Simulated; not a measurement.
Geometry optimisation: input, command and trajectory.

```yaml
crystal:
  lattice:
    - [-1.7408451143, 1.7408451143, 4.2705106709]
    - [1.7408451143, -1.7408451143, 4.2705106709]
    - [1.7408451143, 1.7408451143, -4.2705106709]
  atoms:
    - { symbol: Zr, position: [0.0, 0.0, 0.0] }
    - { symbol: Al, position: [0.665, 0.665, 0.0] }
    - { symbol: Al, position: [0.335, 0.335, 0.0] }
basis:
  ecutwfc: 420
kpoints:
  mp_grid: { grid: [8, 8, 8] }
hamiltonian:
  xc: pbe
scf:
  occupations: { method: gaussian, width: 0.1 }
  lower_state_search: "off"
output:
  forces: true
  stress: true
  eigenvalues: true
relax:
  adjacent_minimum: "off"
  f_tol: 0.04
  max_steps: 70
  cell: { stress_tol: 0.4 }
```

```bash
dft run input.yaml --threads 1 --pin off --max-ram 2560MiB --backend cpu --events-out ev --progress --plain --runs-dir out
```

The calculation used an electronic-structure code, DFT PBE, scalar-relativistic, plane waves, PAW.

Of 13 frames 9 are shown, positions in Å and forces in eV/Å; the SCF threshold varies from step to step. Steps run on the plane waves of an earlier cell, with a Pulay correction in the pressure. The basis is chosen afresh for the last frame, the zero of the energies, and at times for earlier ones too; energy and pressure step there, also at an unchanged geometry. Here that happened at step 9 (-10 meV/atom, 0.4 GPa); the frames before carry an error of that size.

```xyz
3
Lattice="-1.7408 1.7408 4.2705 1.7408 -1.7408 4.2705 1.7408 1.7408 -4.2705" Properties=species:S:1:pos:R:3:forces:R:3 pbc="T T T" step=1 free_energy_over_end_meV_per_atom=365.05 pressure_GPa=11.87
Zr    0.0000    0.0000    0.0000    0.0000    0.0000    0.0000
Al    0.0000    0.0000    5.6798    0.0000    0.0000    0.7532
Al    0.0000    0.0000    2.8612    0.0000    0.0000   -0.7532
3
Lattice="-1.7710 1.7710 4.4787 1.7710 -1.7710 4.4787 1.7710 1.7710 -4.4787" Properties=species:S:1:pos:R:3:forces:R:3 pbc="T T T" step=2 free_energy_over_end_meV_per_atom=244.44 pressure_GPa=1.91
Zr    0.0000    0.0000    0.0000    0.0000    0.0000    0.0000
Al    0.0000    0.0000    6.0149    0.0000    0.0000    0.5475
Al    0.0000    0.0000    2.9425    0.0000    0.0000   -0.5475
3
Lattice="-1.6994 1.6994 4.8953 1.6994 -1.6994 4.8953 1.6994 1.6994 -4.8953" Properties=species:S:1:pos:R:3:forces:R:3 pbc="T T T" step=4 free_energy_over_end_meV_per_atom=81.40 pressure_GPa=-1.25
Zr    0.0000    0.0000    0.0000    0.0000    0.0000    0.0000
Al    0.0000    0.0000    6.7286    0.0000    0.0000   -0.4048
Al    0.0000    0.0000    3.0620    0.0000    0.0000    0.4048
3
Lattice="-1.6525 1.6525 5.1088 1.6525 -1.6525 5.1088 1.6525 1.6525 -5.1088" Properties=species:S:1:pos:R:3:forces:R:3 pbc="T T T" step=5 free_energy_over_end_meV_per_atom=34.16 pressure_GPa=-1.33
Zr    0.0000    0.0000    0.0000    0.0000    0.0000    0.0000
Al    0.0000    0.0000    6.9826    0.0000    0.0000   -0.2803
Al    0.0000    0.0000    3.2351    0.0000    0.0000    0.2803
3
Lattice="-1.5990 1.5990 5.3172 1.5990 -1.5990 5.3172 1.5990 1.5990 -5.3172" Properties=species:S:1:pos:R:3:forces:R:3 pbc="T T T" step=6 free_energy_over_end_meV_per_atom=12.68 pressure_GPa=0.67
Zr    0.0000    0.0000    0.0000    0.0000    0.0000    0.0000
Al    0.0000    0.0000    7.2047    0.0000    0.0000    0.0046
Al    0.0000    0.0000    3.4297    0.0000    0.0000   -0.0046
3
Lattice="-1.5877 1.5877 5.4152 1.5877 -1.5877 5.4152 1.5877 1.5877 -5.4152" Properties=species:S:1:pos:R:3:forces:R:3 pbc="T T T" step=8 free_energy_over_end_meV_per_atom=11.61 pressure_GPa=0.13
Zr    0.0000    0.0000    0.0000    0.0000    0.0000    0.0000
Al    0.0000    0.0000    7.3260    0.0000    0.0000   -0.0126
Al    0.0000    0.0000    3.5044    0.0000    0.0000    0.0126
3
Lattice="-1.5877 1.5877 5.4152 1.5877 -1.5877 5.4152 1.5877 1.5877 -5.4152" Properties=species:S:1:pos:R:3:forces:R:3 pbc="T T T" step=9 free_energy_over_end_meV_per_atom=1.30 pressure_GPa=0.56
Zr    0.0000    0.0000    0.0000    0.0000    0.0000    0.0000
Al    0.0000    0.0000    7.3260    0.0000    0.0000    0.0106
Al    0.0000    0.0000    3.5044    0.0000    0.0000   -0.0106
3
Lattice="-1.5761 1.5761 5.5246 1.5761 -1.5761 5.5246 1.5761 1.5761 -5.5246" Properties=species:S:1:pos:R:3:forces:R:3 pbc="T T T" step=10 free_energy_over_end_meV_per_atom=0.72 pressure_GPa=0.22
Zr    0.0000    0.0000    0.0000    0.0000    0.0000    0.0000
Al    0.0000    0.0000    7.4477    0.0000    0.0000    0.1291
Al    0.0000    0.0000    3.6015    0.0000    0.0000   -0.1291
3
Lattice="-1.5791 1.5791 5.5146 1.5791 -1.5791 5.5146 1.5791 1.5791 -5.5146" Properties=species:S:1:pos:R:3:forces:R:3 pbc="T T T" step=13 free_energy_over_end_meV_per_atom=0.00 pressure_GPa=-0.12
Zr    0.0000    0.0000    0.0000    0.0000    0.0000    0.0000
Al    0.0000    0.0000    7.4499    0.0000    0.0000    0.0066
Al    0.0000    0.0000    3.5794    0.0000    0.0000   -0.0066
```

The start puts this composition into another compound's structure type, which needn't suit it. At the end the space group is I4/mmm (tolerance 0.05 Å).

The k mesh is coarse.

Time and hardware: the PBE cell relaxation behind this (3 atoms in its input) took 42 s of wall time on one thread (processor not recorded). The program was a development build.
